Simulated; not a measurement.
Method: DFT PBE, scalar-relativistic, plane waves, PAW. Settings: cutoff 420 eV, Γ-centred meshes spaced at most about 0.3 Å⁻¹, and about 0.25 Å⁻¹ or finer for metals (2π included), Gaussian smearing. No spin polarisation in the final relaxations.

These are static total energies at zero pressure. All come from trial cells, and lower structures may exist.

**Question.** These unrelaxed guesses for ZnSb2O are each relaxed within their symmetry. Order them by the energy at which they end, lowest first.
A.

```
Zn Sb O
1.0
     4.51443    0.00000    0.00000
    -2.25721    3.90961    0.00000
     0.00000    0.00000    5.54291
Zn Sb O
1 2 1
Direct
  0.00000 0.00000 0.57304
  0.33333 0.66667 0.00966
  0.66667 0.33333 0.00966
  0.00000 0.00000 0.05107
```

B.

```
Zn Sb O
1.0
     3.36451    0.00000    0.00000
     0.00000    3.36451    0.00000
     0.00000    0.00000    6.63453
Zn Sb O
1 2 1
Direct
  0.50000 0.50000 0.50000
  0.00000 0.00000 0.75556
  0.00000 0.00000 0.24444
  0.50000 0.50000 0.00000
```

C.

```
Zn Sb O
1.0
     4.07863    0.00000    0.00000
    -2.03932    3.53220    0.00000
     0.00000    0.00000    7.05993
Zn Sb O
1 2 1
Direct
  0.00000 0.00000 0.50000
  0.00000 0.00000 0.18686
  0.00000 0.00000 0.81314
  0.00000 0.00000 0.00000
```

**Answer.** A (ends in P6mm, 0 meV/atom), C (ends in P6/mmm, 64 meV/atom), B (ends in P4/mmm, 278 meV/atom).

These runs have no spin–orbit coupling, which can matter for Sb. Cells relaxed within their symmetry can be saddle points. Some types were kept out of the candidates beforehand, so the set may lack a known form.

Run times: 3 of the runs behind this (PBE cell relaxation; inputs of 4 atoms) needed 1.8 to 10 min of wall time each, on one thread of Intel Xeon at 2.7 GHz. Launch command: `dft run input.yaml --threads 1 --pin off --max-ram 2560MiB --backend cpu --events-out ev --progress --plain --runs-dir out`. The hosts were shared with other jobs. The program was a development build.
